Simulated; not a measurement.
# How well defined is a computed U? LaTl3 by linear response

```cif
data_structure
_symmetry_space_group_name_H-M 'Pm-3m'
_symmetry_Int_Tables_number 221
_cell_length_a 4.7990
_cell_length_b 4.7990
_cell_length_c 4.7990
_cell_angle_alpha 90.000
_cell_angle_beta 90.000
_cell_angle_gamma 90.000
_cell_volume 110.52
loop_
_atom_site_label
_atom_site_type_symbol
_atom_site_symmetry_multiplicity
_atom_site_Wyckoff_symbol
_atom_site_fract_x
_atom_site_fract_y
_atom_site_fract_z
_atom_site_occupancy
La1 La 1 a 0.00000 0.00000 0.00000 1
Tl1 Tl 3 c 0.00000 0.50000 0.50000 1
```

Plane waves and PAW, scalar-relativistic (no spin–orbit coupling), 6×6×6 k-mesh, space group Pm-3m; spin: none. U acts on the La 4f shell and is computed by perturbation theory on the q mesh given, once or until it repeats.

Q: Which U does each protocol give?

A: 
```
functional             mode  start  q mesh                          projectors  cutoff (eV)       U (eV)  occupation in the last response cycle                    gap with U
       PBE         one shot  U = 0   2×2×2  all electron orthogonalised atomic          420  La 4f: 3.65                                   0.16  zero (metallic on this mesh)
       PBE  self-consistent  U = 0   2×2×2  all electron orthogonalised atomic          420  La 4f: 2.71                                   0.09  zero (metallic on this mesh)
       PBE         one shot  U = 0   3×3×3  all electron orthogonalised atomic          420  La 4f: 3.58                                   0.16  zero (metallic on this mesh)
    PBEsol         one shot  U = 0   2×2×2  all electron orthogonalised atomic          420  La 4f: 3.66                                   0.16  zero (metallic on this mesh)
       PBE         one shot  U = 0   2×2×2               orthogonalised atomic          420  La 4f: 3.26                                   0.18  zero (metallic on this mesh)
```

U is the difference of the inverse responses of the shell's occupation to a shift of its level, χ0⁻¹ − χ⁻¹. For the run that gives 3.26 eV: 1/(-0.1193) − 1/(-0.0859) = -8.38 + 11.64 = 3.26 eV. χ0 is the response at fixed potentials; the self-consistent χ is smaller in size, because the electrons' repulsion opposes the change. With all else alike, changing the q mesh from 2×2×2 to 3×3×3 moves U by -0.07 eV; changing the projectors from all electron orthogonalised atomic to orthogonalised atomic moves U by -0.39 eV; changing the functional from PBE to PBEsol moves U by +0.01 eV; changing the mode from one shot to self-consistent moves U by -0.94 eV. The values for La 4f spread over 0.9 eV, so a U holds for its own projectors and protocol alone.

Caveats: U still moves with the q mesh, and no finer one shows it settled; a nearly full, half-full or empty shell responds weakly, so its U is sensitive; a shell that carries U holds about half an electron or less, so its U is sensitive to the projectors and mainly moves empty levels; filled bands differ between k-points; the cell was built on a prototype listed for this compound, which may not be its ambient form.

The computed U depends far more on the electronic state in which the response is taken than on the choice between PBE and PBEsol. Lanthanum in this intermetallic is close to trivalent, with a nominally empty 4f shell. The small f occupation therefore probably reflects hybridisation with occupied Tl 6p and La 5d states, and tails of neighbouring orbitals caught by the projectors, rather than a localised f electron.

A positive U pushes such a nearly empty shell upwards and weakens this mixing, consistent with the fall in occupation from 0.16 to 0.09 in the self-consistent run. The accompanying drop in U to 2.71 eV suggests that the bare and screened inverse responses do not change equally as the f level moves away from the occupied states. Screening by the mobile s, p and d electrons keeps all these values well below the bare atomic 4f repulsion. A U of several eV is thus no evidence of strongly correlated f electrons in LaTl3, since that would require a partly filled, localised shell.

Time and hardware: 5 timed runs behind this (inputs of 4 atoms) needed 27 s to 2.9 min of wall time each (median 28 s), on 4 threads of Arm Neoverse V1. Launch command: `dft run input.yaml --threads 4 --pin off --max-ram 6144MiB --backend cpu --events-out ev --progress --plain --runs-dir out`. The hosts were shared, and the program was a development build.
